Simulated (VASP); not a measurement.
# Converging a slab model of a few sheets of ScCl, part 3 of 5

Wanted: the error that each setting leaves in the work function or ionisation potential of a few sheets of ScCl.

VASP 6.6.1, plane waves and PAW; the level of theory is named at each step.

So far, highest filled level below the vacuum (eV): step 2 (the base run) 4.66; step 3 (another mesh, mesh points along a 3, k-mesh 3×3×1) 4.69.

## 7. Another vacuum, vacuum width 5

Level of this step: PBEsol; plane waves and PAW (Cl, Sc_sv) (VASP).

Too little vacuum lets the faces of neighbouring images overlap, and too much only costs plane waves.

Input file INCAR:

```
SYSTEM = ScCl
PREC = Normal
ENCUT = 350
EDIFF = 1E-06
NELM = 120
ISMEAR = 0
SIGMA = 0.05
LREAL = .FALSE.
ALGO = Normal
GGA = PS
NBANDS = 44
LORBIT = 11
LWAVE = .FALSE.
LCHARG = .FALSE.
KPAR = 4
IDIPOL = 3
LDIPOL = .TRUE.
DIPOL = 0.5 0.5 0.5
LVHAR = .TRUE.
LVACPOTAV = .TRUE.
```

Input file POSCAR:

```
ScCl
1.0
    3.4730000000      0.0000000000      0.0000000000
   -1.7365000000      3.0077062270      0.0000000000
    0.0000000000      0.0000000000     19.7047453104
Cl Sc
4 4
Direct
    0.0000000000      0.0000000000      0.8731270077
    0.0000000000      0.0000000000      0.5787100089
    0.3333333330      0.6666666670      0.4212899911
    0.3333333330      0.6666666670      0.1268729923
    0.6666666670      0.3333333330      0.7896727120
    0.3333333330      0.6666666670      0.6621643046
    0.0000000000      0.0000000000      0.3378356954
    0.6666666670      0.3333333330      0.2103272880
```

Input file KPOINTS:

```
Automatic mesh
0
Gamma
9 9 1
0 0 0
```

Potentials, in the order of the species: Cl and Sc_sv (PBE family, release 64).

Command:

```
$ mpirun -np 4 vasp_std
```

What it wrote:

```text
[... set-up lines as in an earlier step ...]
 entering main loop
       N       E                     dE             d eps       ncg     rms          rms(c)
DAV:   1     0.110148780092E+04    0.11015E+04   -0.26989E+04  1160   0.119E+03
DAV:   2     0.125143459586E+03   -0.97634E+03   -0.96364E+03  1368   0.591E+02
DAV:   3    -0.357776662103E+02   -0.16092E+03   -0.15578E+03  1824   0.225E+02
DAV:   4    -0.497862185681E+02   -0.14009E+02   -0.13842E+02  1728   0.685E+01
DAV:   5    -0.501688232154E+02   -0.38260E+00   -0.37894E+00  1728   0.153E+01    0.150E+01
DAV:   6    -0.462736675207E+02    0.38952E+01   -0.10118E+01  1572   0.245E+01    0.579E+00
DAV:   7    -0.458138591492E+02    0.45981E+00   -0.23643E+00  1560   0.964E+00    0.220E+00
DAV:   8    -0.460503525457E+02   -0.23649E+00   -0.29045E+00  1600   0.778E+00    0.337E+00
DAV:   9    -0.457709220199E+02    0.27943E+00   -0.19444E+00  1712   0.399E+00    0.822E-01
DAV:  10    -0.457683331015E+02    0.25889E-02   -0.74928E-02  1624   0.175E+00    0.365E-01
DAV:  11    -0.457683004074E+02    0.32694E-04   -0.11074E-02  1592   0.851E-01    0.136E-01
DAV:  12    -0.457684909162E+02   -0.19051E-03   -0.73753E-04  1752   0.216E-01    0.548E-02
DAV:  13    -0.457689691640E+02   -0.47825E-03   -0.55498E-04  1320   0.129E-01    0.222E-02
DAV:  14    -0.457690144885E+02   -0.45324E-04   -0.19180E-04  1416   0.598E-02    0.213E-02
DAV:  15    -0.457690255802E+02   -0.11092E-04   -0.33839E-05  1336   0.337E-02    0.835E-03
DAV:  16    -0.457690264336E+02   -0.85338E-06   -0.41768E-06  1240   0.198E-02
 -----------------------------------------------------------------------------
|                                                                             |
|           W    W    AA    RRRRR   N    N  II  N    N   GGGG   !!!           |
|           W    W   A  A   R    R  NN   N  II  NN   N  G    G  !!!           |
|           W    W  A    A  R    R  N N  N  II  N N  N  G       !!!           |
|           W WW W  AAAAAA  RRRRR   N  N N  II  N  N N  G  GGG   !            |
|           WW  WW  A    A  R   R   N   NN  II  N   NN  G    G                |
|           W    W  A    A  R    R  N    N  II  N    N   GGGG   !!!           |
|                                                                             |
|     The minimum charge density times volume of the cell along the axis      |
|     of the dipole correction is larger 1E-1, which could mean that your     |
|     workfunction is not accurate as there is no field free region in        |
|     your cell. Please consider either increasing the size of your cell      |
|     along the dipole correction (vacuum dimension) or perhaps               |
|     increasing the precision of your calculation.                           |
|                                                                             |
 -----------------------------------------------------------------------------

 [... a notice as in an earlier step ...]

   1 F= -.45769026E+02 E0= -.45752557E+02  d E =-.329388E-01
 -----------------------------------------------------------------------------
|                                                                             |
|           W    W    AA    RRRRR   N    N  II  N    N   GGGG   !!!           |
|           W    W   A  A   R    R  NN   N  II  NN   N  G    G  !!!           |
|           W    W  A    A  R    R  N N  N  II  N N  N  G       !!!           |
|           W WW W  AAAAAA  RRRRR   N  N N  II  N  N N  G  GGG   !            |
|           WW  WW  A    A  R   R   N   NN  II  N   NN  G    G                |
|           W    W  A    A  R    R  N    N  II  N    N   GGGG   !!!           |
|                                                                             |
|     The minimum charge density times volume of the cell along the axis      |
|     of the dipole correction is larger 1E-1, which could mean that your     |
|     workfunction is not accurate as there is no field free region in        |
|     your cell. Please consider either increasing the size of your cell      |
|     along the dipole correction (vacuum dimension) or perhaps               |
|     increasing the precision of your calculation.                           |
|                                                                             |
 -----------------------------------------------------------------------------

 [... a notice as in an earlier step ...]
```

The job ended after 27 s (4 MPI ranks of AMD EPYC 7R43, shared host; peak memory 0.64 GiB).

From OUTCAR (step 7):

```text
   ENCUT  =  350.0 eV  25.72 Ry    5.07 a.u.   5.30  5.30 30.06*2*pi/ulx,y,z

   NELECT =      72.0000    total number of electrons

 dipolmoment           0.000000      0.000000     -0.000007 electrons x Angstroem

 E-fermi :   2.9426

 k-point     1 :       0.0000    0.0000    0.0000
  band No.  band energies     occupation
    ...
     31      -0.6824      2.00000
     32      -0.6824      2.00000
     33       0.8999      2.00000
     34       1.1540      2.00000
     35       2.9037      1.72986
     36       3.1078      0.00000
     37       4.3730      0.00000
     38       4.3730      0.00000
     39       4.3825      0.00000
     40       4.3826      0.00000
    ...

  Total       -1.9507308     -1.9507308     -2.1075499     -0.0000000      0.0000000      0.0000000
  in kB      -15.1843744    -15.1843744    -16.4050449     -0.0000000      0.0000000      0.0000000
  external PRESSURE =     -15.5912646 kB  Pullay stress =       0.0000000 kB

 POSITION                                       TOTAL-FORCE (eV/Angst)
 -----------------------------------------------------------------------------------
      0.00000      0.00000     17.20475        -0.000000      0.000000     -0.330284
      0.00000      0.00000     11.40333         0.000000      0.000000      0.379340
     -0.00000      2.00514      8.30141        -0.000000      0.000000     -0.379340
     -0.00000      2.00514      2.50000         0.000000     -0.000000      0.330284
      1.73650      1.00257     15.56030        -0.000000      0.000000      0.383374
     -0.00000      2.00514     13.04778         0.000000      0.000000     -0.387030
      0.00000      0.00000      6.65697         0.000000      0.000000      0.387030
      1.73650      1.00257      4.14445         0.000000     -0.000000     -0.383374
 -----------------------------------------------------------------------------------
    total drift:                                0.000007     -0.000001     -0.000686

  FREE ENERGIE OF THE ION-ELECTRON SYSTEM (eV)
  ---------------------------------------------------
  free  energy   TOTEN  =       -45.7690264336 eV

  energy  without entropy=      -45.7360876621  energy(sigma->0) =      -45.75255705

[... 3 parts as in an earlier step ...]

[... 13 further parts left out ...]
```

Numbers from this step:

```
electronic cycles       : 16
free energy (TOTEN)     : -45.77 eV
energy at zero smearing : -45.75 eV
Fermi energy            : 2.943 eV
dipole moment           : 0, 0, -7.00e-6 e·Å
```

Force by atom:

```
atom  x (eV/Å)  y (eV/Å)  z (eV/Å)   size
 Cl1     0.000     0.000    -0.330  0.330
 Cl2     0.000     0.000     0.379  0.379
 Cl3     0.000     0.000    -0.379  0.379
 Cl4     0.000     0.000     0.330  0.330
 Sc5     0.000     0.000     0.383  0.383
 Sc6     0.000     0.000    -0.387  0.387
 Sc7     0.000     0.000     0.387  0.387
 Sc8     0.000     0.000    -0.383  0.383
```

The program found no flat vacuum in this gap and printed no vacuum level, so no level below the vacuum can be given.

## 8. Another vacuum, vacuum width 8

INCAR is that of step 7.

Input file POSCAR:

```
ScCl
1.0
    3.4730000000      0.0000000000      0.0000000000
   -1.7365000000      3.0077062270      0.0000000000
    0.0000000000      0.0000000000     22.7047453104
Cl Sc
4 4
Direct
    0.0000000000      0.0000000000      0.8238253746
    0.0000000000      0.0000000000      0.5683099792
    0.3333333330      0.6666666670      0.4316900208
    0.3333333330      0.6666666670      0.1761746254
    0.6666666670      0.3333333330      0.7513979759
    0.3333333330      0.6666666670      0.6407373779
    0.0000000000      0.0000000000      0.3592626221
    0.6666666670      0.3333333330      0.2486020241
```

KPOINTS is that of step 7.

Command:

```
$ mpirun -np 4 vasp_std
```

What it wrote:

```text
[... set-up lines as in an earlier step ...]
 entering main loop
       N       E                     dE             d eps       ncg     rms          rms(c)
DAV:   1     0.109419116404E+04    0.10942E+04   -0.27247E+04  1216   0.116E+03
DAV:   2     0.124290121815E+03   -0.96990E+03   -0.95780E+03  1368   0.581E+02
DAV:   3    -0.358247403260E+02   -0.16011E+03   -0.15511E+03  1824   0.217E+02
DAV:   4    -0.497929384358E+02   -0.13968E+02   -0.13793E+02  1728   0.667E+01
[...]
DAV:  19    -0.457658244211E+02   -0.11543E-04   -0.13270E-06   904   0.552E-03    0.131E-03
DAV:  20    -0.457658259170E+02   -0.14959E-05   -0.33360E-07   800   0.379E-03    0.804E-04
DAV:  21    -0.457658263541E+02   -0.43717E-06   -0.20735E-07   784   0.356E-03
 [... a notice as in an earlier step ...]

   1 F= -.45765826E+02 E0= -.45749516E+02  d E =-.326201E-01
```

Run time: 40 s. Hardware: 4 MPI ranks; peak memory 0.67 GiB; 2.6 min of CPU time.

Parts of OUTCAR (step 8):

```text
  Total       -1.9237939     -1.9237939     -2.1547892     -0.0000000      0.0000000      0.0000000
  in kB      -12.9960775    -12.9960775    -14.5565529     -0.0000000      0.0000000      0.0000000
  external PRESSURE =     -13.5162360 kB  Pullay stress =       0.0000000 kB

 POSITION                                       TOTAL-FORCE (eV/Angst)
 -----------------------------------------------------------------------------------
      0.00000      0.00000     18.70475         0.000000      0.000000     -0.338583
      0.00000      0.00000     12.90333        -0.000000     -0.000000      0.387586
     -0.00000      2.00514      9.80141        -0.000000     -0.000000     -0.387586
     -0.00000      2.00514      4.00000        -0.000000     -0.000000      0.338583
      1.73650      1.00257     17.06030         0.000000      0.000000      0.383428
     -0.00000      2.00514     14.54778         0.000000      0.000000     -0.394527
      0.00000      0.00000      8.15697         0.000000     -0.000000      0.394527
      1.73650      1.00257      5.64445         0.000000     -0.000000     -0.383428
 -----------------------------------------------------------------------------------
    total drift:                                0.000005     -0.000002      0.000092

  FREE ENERGIE OF THE ION-ELECTRON SYSTEM (eV)
  ---------------------------------------------------
  free  energy   TOTEN  =       -45.7658263541 eV

  energy  without entropy=      -45.7332062570  energy(sigma->0) =      -45.74951631

[... 1 part as in an earlier step ...]

[... 2 further parts left out ...]
[key lines of the parts left out:]
E-fermi :   1.9412
```

Against the base run its depth below the vacuum changes by -0.01 eV and the energy by -0.1 meV an atom.

## 9. Another vacuum, vacuum width 24

INCAR is that of step 8.

Input file POSCAR:

```
ScCl
1.0
    3.4730000000      0.0000000000      0.0000000000
   -1.7365000000      3.0077062270      0.0000000000
    0.0000000000      0.0000000000     38.7047453104
Cl Sc
4 4
Direct
    0.0000000000      0.0000000000      0.6899604970
    0.0000000000      0.0000000000      0.5400715898
    0.3333333330      0.6666666670      0.4599284102
    0.3333333330      0.6666666670      0.3100395030
    0.6666666670      0.3333333330      0.6474735712
    0.3333333330      0.6666666670      0.5825585156
    0.0000000000      0.0000000000      0.4174414844
    0.6666666670      0.3333333330      0.3525264288
```

KPOINTS is that of step 8.

Command:

```
$ mpirun -np 4 vasp_std
```

What it wrote:

```text
[... set-up lines as in an earlier step ...]
 entering main loop
       N       E                     dE             d eps       ncg     rms          rms(c)
DAV:   1     0.101260605249E+04    0.10126E+04   -0.27433E+04  1360   0.104E+03
DAV:   2     0.111631298689E+03   -0.90097E+03   -0.88675E+03  1416   0.530E+02
DAV:   3    -0.375759546832E+02   -0.14921E+03   -0.14545E+03  1792   0.201E+02
DAV:   4    -0.498625278328E+02   -0.12287E+02   -0.12171E+02  1728   0.583E+01
[...]
DAV:  23    -0.457636239303E+02   -0.11585E-04   -0.38930E-07   760   0.589E-03    0.722E-04
DAV:  24    -0.457636272764E+02   -0.33462E-05   -0.19472E-07   712   0.478E-03    0.470E-04
DAV:  25    -0.457636281706E+02   -0.89420E-06   -0.10816E-07   672   0.402E-03
 [... a notice as in an earlier step ...]

   1 F= -.45763628E+02 E0= -.45747327E+02  d E =-.326024E-01
```

The job ended after 58 s (4 MPI ranks; peak memory 0.95 GiB).

Parts of OUTCAR (step 9):

```text
  Total       -1.9202327     -1.9202327     -2.1559042     -0.0000000      0.0000000     -0.0000000
  in kB       -7.6095687     -7.6095687     -8.5434963     -0.0000000      0.0000000     -0.0000000
  external PRESSURE =      -7.9208779 kB  Pullay stress =       0.0000000 kB

 POSITION                                       TOTAL-FORCE (eV/Angst)
 -----------------------------------------------------------------------------------
      0.00000      0.00000     26.70475         0.000000     -0.000000     -0.340690
      0.00000      0.00000     20.90333        -0.000000     -0.000000      0.387872
     -0.00000      2.00514     17.80141         0.000000      0.000000     -0.387872
     -0.00000      2.00514     12.00000        -0.000000     -0.000000      0.340690
      1.73650      1.00257     25.06030         0.000000     -0.000000      0.384589
     -0.00000      2.00514     22.54778        -0.000000     -0.000000     -0.391669
      0.00000      0.00000     16.15697         0.000000      0.000000      0.391669
      1.73650      1.00257     13.64445        -0.000000      0.000000     -0.384589
 -----------------------------------------------------------------------------------
    total drift:                                0.000005     -0.000000      0.001034

  FREE ENERGIE OF THE ION-ELECTRON SYSTEM (eV)
  ---------------------------------------------------
  free  energy   TOTEN  =       -45.7636281706 eV

  energy  without entropy=      -45.7310258192  energy(sigma->0) =      -45.74732699

[... 1 part as in an earlier step ...]

[... 2 further parts left out ...]
[key lines of the parts left out:]
E-fermi :  -0.7895
```

Against the base run its depth below the vacuum changes by +0.00 eV and the energy by +0.2 meV an atom.

## 10. Comparing the runs

Times are for 4 MPI ranks of AMD EPYC 7R43, shared host. The runs compared:

```
no.  vacuum width  electronic cycles  time  memory (GiB)
  1             5                 16  27 s          0.64
  2             8                 21  40 s          0.67
  3            24                 25  58 s          0.95
```

## 11. A lower cutoff, ENCUT 210

A lower cutoff is cheaper, and the test is whether a potential difference survives it better than the total energy.

Edit INCAR of step 9 so:

```diff
@@ -2,3 +2,3 @@
 PREC = Normal
-ENCUT = 350
+ENCUT = 210
 EDIFF = 1E-06
```

Input file POSCAR:

```
ScCl
1.0
    3.4730000000      0.0000000000      0.0000000000
   -1.7365000000      3.0077062270      0.0000000000
    0.0000000000      0.0000000000     29.7047453333
Cl Sc
4 4
Direct
    0.0000000000      0.0000000000      0.7475150880
    0.0000000000      0.0000000000      0.5522125560
    0.3333333330      0.6666666670      0.4477874440
    0.3333333330      0.6666666670      0.2524849120
    0.6666666670      0.3333333330      0.6921553930
    0.3333333330      0.6666666670      0.6075722510
    0.0000000000      0.0000000000      0.3924277490
    0.6666666670      0.3333333330      0.3078446070
```

KPOINTS is that of step 9.

Command:

```
$ mpirun -np 4 vasp_std
```

What it wrote:

```text
[... set-up lines as in an earlier step ...]
 entering main loop
       N       E                     dE             d eps       ncg     rms          rms(c)
DAV:   1     0.608317876001E+03    0.60832E+03   -0.25618E+04  1480   0.744E+02
DAV:   2     0.370475740952E+02   -0.57127E+03   -0.56432E+03  1224   0.404E+02
DAV:   3    -0.460361419346E+02   -0.83084E+02   -0.81071E+02  1624   0.112E+02
DAV:   4    -0.497982071812E+02   -0.37621E+01   -0.37313E+01  1480   0.250E+01
[...]
DAV:  24    -0.455612236738E+02   -0.10725E-05   -0.96802E-08   684   0.229E-03    0.130E-02
DAV:  25    -0.455612250252E+02   -0.13514E-05   -0.10002E-07   684   0.152E-03    0.130E-02
DAV:  26    -0.455612252201E+02   -0.19487E-06   -0.29085E-08   684   0.123E-03
 [... a notice as in an earlier step ...]

   1 F= -.45561225E+02 E0= -.45545059E+02  d E =-.323315E-01
```

Run time: 17 s. Hardware: 4 MPI ranks; peak memory 0.52 GiB; 66 s of CPU time.

From OUTCAR (step 11):

```text
  Total      -12.1297317    -12.1297317    -12.2176844      0.0000000      0.0000000      0.0000000
  in kB      -62.6319228    -62.6319228    -63.0860673      0.0000000      0.0000000      0.0000000
  external PRESSURE =     -62.7833043 kB  Pullay stress =       0.0000000 kB

 POSITION                                       TOTAL-FORCE (eV/Angst)
 -----------------------------------------------------------------------------------
      0.00000      0.00000     22.20475        -0.000000     -0.000000     -0.292637
      0.00000      0.00000     16.40333        -0.000000      0.000000      0.329958
     -0.00000      2.00514     13.30141         0.000000     -0.000000     -0.329958
     -0.00000      2.00514      7.50000         0.000000      0.000000      0.292637
      1.73650      1.00257     20.56030        -0.000000      0.000000      0.342783
     -0.00000      2.00514     18.04778        -0.000000      0.000000     -0.341550
      0.00000      0.00000     11.65697         0.000000      0.000000      0.341550
      1.73650      1.00257      9.14445         0.000000      0.000000     -0.342783
 -----------------------------------------------------------------------------------
    total drift:                                0.000001     -0.000001      0.000001

  FREE ENERGIE OF THE ION-ELECTRON SYSTEM (eV)
  ---------------------------------------------------
  free  energy   TOTEN  =       -45.5612252201 eV

  energy  without entropy=      -45.5288937102  energy(sigma->0) =      -45.54505947

[... 1 part as in an earlier step ...]

[... 2 further parts left out ...]
[key lines of the parts left out:]
E-fermi :   0.3972
```

This step gave:

* electronic cycles: 26
* free energy (TOTEN): -45.56 eV
* energy at zero smearing: -45.55 eV
* Fermi energy: 0.3972 eV
* dipole moment: 0, 0, 0 e·Å
* vacuum levels: 5.05, 5.05 eV
* work functions of the upper and lower face: 4.653, 4.653 eV
* highest filled level below the vacuum: 4.653 eV

Against the base run its depth below the vacuum changes by -0.01 eV and the energy by +25.4 meV an atom.

(Part 3 of 5 ends here.)

[Lines on the potential files, build, host, timing and source positions are cut from VASP's logs without a mark.]

[Logs are printed without paths, hosts, clocks, repeated set-up lines and the standing remarks that a program may print on its own settings, such as how far it seeks lower states.]

[Hosts, paths, dates, database ids (printed as entryN), source tags and the programs' standing remarks are cut or masked in the printed files.]

[In band tables of VASP the shares of atoms and orbitals are scaled to a sum of 1 inside the atoms' spheres.]

[Runs that stopped without an error message from VASP are left out.]
